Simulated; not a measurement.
# LuSb (NiAs-type structure)

The computed numbers are results of PBE, scalar-relativistic (no spin polarisation) in a plane-wave PAW code at 420 eV, 8×8×6 k-mesh, Gaussian smearing of 0.05 eV. The datasets are the program's generated set soft_2.

```
CELL_PARAMETERS angstrom
4.29963 0.00000 0.00000
-2.14981 3.72359 0.00000
0.00000 0.00000 7.24549
ATOMIC_POSITIONS crystal
Lu 0.00000 0.00000 0.00000
Lu 0.00000 0.00000 0.50000
Sb 0.33333 0.66667 0.25000
Sb 0.66667 0.33333 0.75000
```

This is a trial structure: such lanthanide and actinide compounds mostly take the rock-salt structure.

The run above is the reference. The same cell was run again with other input settings; several of them aren't fit for production, so the rows show the settings' effect and aren't properties of the material.

```tsv
keys changed	outcome	ΔE (meV/atom)	P (GPa)	gap on the mesh (eV)	cell moment (μB)	largest force component (eV/Å)	SCF iterations	rough core-seconds	new warnings
none (reference)	converged	0.0	0.0	metal	–	0.000	–	–	–
kpoints.mp_grid.grid: [8, 8, 6] → [6, 6, 5]; scf.occupations.width: 0.05 → 0.3; hamiltonian.dispersion: "d3bjatm"	converged	–	-2.1	metal	–	0.000	7	13	–
hamiltonian.dispersion: "d3bj"	converged	–	-2.4	metal	–	0.000	7	13	–
scf.algorithm: "density_mixing"; hamiltonian.dispersion: "d3bjatm"; crystal.symmetry: {"detect": false}	converged	–	-2.2	metal	–	0.000	7	100	–
hamiltonian.xc: "pbe" → "revpbe"	converged	–	1.4	metal	–	0.000	7	13	–
basis.xc_grid: 4; scf.mixing.algorithm: "msr1"; scf.mixing.beta: 0.05; scf.mixing.ndim: 8	converged	0.0	0.0	metal	–	0.000	11	16	–
```

ΔE is the energy with the smearing extrapolated to zero. It is left out where the change alters the Hamiltonian or the spin treatment. The varied runs start from atomic densities (corrected by the program's trained start where that serves), with the default search for lower states unless a row changes it.

(1) What happens with these changes: kpoints.mp_grid.grid: [8, 8, 6] → [6, 6, 5]; scf.occupations.width: 0.05 → 0.1?

Answer:

(1) outcome converged, ΔE (meV/atom) 4.3, P (GPa) 0.1, gap on the mesh (eV) metal, largest force component (eV/Å) 0.000, SCF iterations 7, rough core-seconds 7.

The pair part of a dispersion correction pulls inward (a three-body part mostly pushes out), and in metals and ionic crystals with large ions it often overbinds.

3 further runs (cut off, refused for memory, with changed atoms or starts, or in doubt) are left out.

Of the reference: For elements this heavy, spin–orbit coupling would shift levels and gaps; it isn't included here.

Hardware used for the timed runs behind this: 2 threads of Arm Neoverse V2. The hosts were shared, and the program was a development build.
